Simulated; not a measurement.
Method: DFT PBE, scalar-relativistic, plane waves, PAW. Settings: cutoff 420 eV, Γ-centred meshes spaced at most about 0.3 Å⁻¹, and about 0.25 Å⁻¹ or finer for metals (2π included), Gaussian smearing. No spin polarisation.

These are static total energies at zero pressure.

Two relaxed structures of TaGeW6:

A.

```cif
data_structure
_symmetry_space_group_name_H-M 'P4mm'
_symmetry_Int_Tables_number 99
_cell_length_a 3.2477
_cell_length_b 3.2477
_cell_length_c 12.2802
_cell_angle_alpha 90.000
_cell_angle_beta 90.000
_cell_angle_gamma 90.000
_cell_volume 129.52
loop_
_atom_site_label
_atom_site_type_symbol
_atom_site_symmetry_multiplicity
_atom_site_Wyckoff_symbol
_atom_site_fract_x
_atom_site_fract_y
_atom_site_fract_z
_atom_site_occupancy
Ta1 Ta 1 a 0.00000 0.00000 0.00622 1
Ge1 Ge 1 b 0.50000 0.50000 0.13023 1
W1 W 1 b 0.50000 0.50000 0.62291 1
W2 W 1 a 0.00000 0.00000 0.75133 1
W3 W 1 a 0.00000 0.00000 0.24491 1
W4 W 1 b 0.50000 0.50000 0.36944 1
W5 W 1 b 0.50000 0.50000 0.87747 1
W6 W 1 a 0.00000 0.00000 0.49749 1
```

B.

```cif
data_structure
_symmetry_space_group_name_H-M 'P4/mmm'
_symmetry_Int_Tables_number 123
_cell_length_a 6.3464
_cell_length_b 6.3464
_cell_length_c 3.2234
_cell_angle_alpha 90.000
_cell_angle_beta 90.000
_cell_angle_gamma 90.000
_cell_volume 129.83
loop_
_atom_site_label
_atom_site_type_symbol
_atom_site_symmetry_multiplicity
_atom_site_Wyckoff_symbol
_atom_site_fract_x
_atom_site_fract_y
_atom_site_fract_z
_atom_site_occupancy
Ta1 Ta 1 a 0.00000 0.00000 0.00000 1
Ge1 Ge 1 c 0.50000 0.50000 0.00000 1
W1 W 4 k 0.74827 0.25173 0.50000 1
W2 W 2 f 0.00000 0.50000 0.00000 1
```

Question: Which arrangement of the elements on these sites is preferred, and by what margin?

Answer: A is lower, by 69 meV/atom. The two share one framework of sites and differ in which element sits where. A has space group P4mm (No. 99), 16.2 Å³/atom and no gap on its mesh; B has space group P4/mmm (No. 123), 16.2 Å³/atom and no gap. Counting Ta or W atoms around Ge (for each partner element, those within 1.25 times its shortest distance or 1.15 times the sum of covalent radii, where it is the nearest in units of that sum or under 1.3; a plus sign parts groups by distance over the sum of covalent radii), A has Ge 10 and B has Ge 8+4. Even the lower one lies +0.09 eV/atom against the reference forms of the elements (uncorrected), so neither is stable at this level. In A, around Ta lie 4 Ge at 2.76 Å, 5 W at 2.79–2.93 Å, 1 W at 3.13 Å and 4 Ta at 3.25 Å; Ge is surrounded by 4 W at 2.69 Å, 4 Ta at 2.76 Å, 1 W at 2.94 Å, 1 W at 3.10 Å and 4 Ge at 3.25 Å; W on its first site has 8 W at 2.77–2.79 Å and 6 W at 3.11–3.25 Å; 5 more sites not described. In B, Ta has 8 W at 2.78 Å, 4 W at 3.17 Å and 2 Ta at 3.22 Å; around Ge lie 8 W at 2.75 Å, 4 W at 3.17 Å and 2 Ge at 3.22 Å; W on a site of symmetry m2m is surrounded by 2 Ge at 2.75 Å, 4 W at 2.76 Å, 2 Ta at 2.78 Å and 6 W at 3.15–3.22 Å; 1 more site not described. Both come from invented guesses.

Spin–orbit coupling, which can matter for Ta and W, is left out. Cells relaxed within their symmetry can be saddle points.
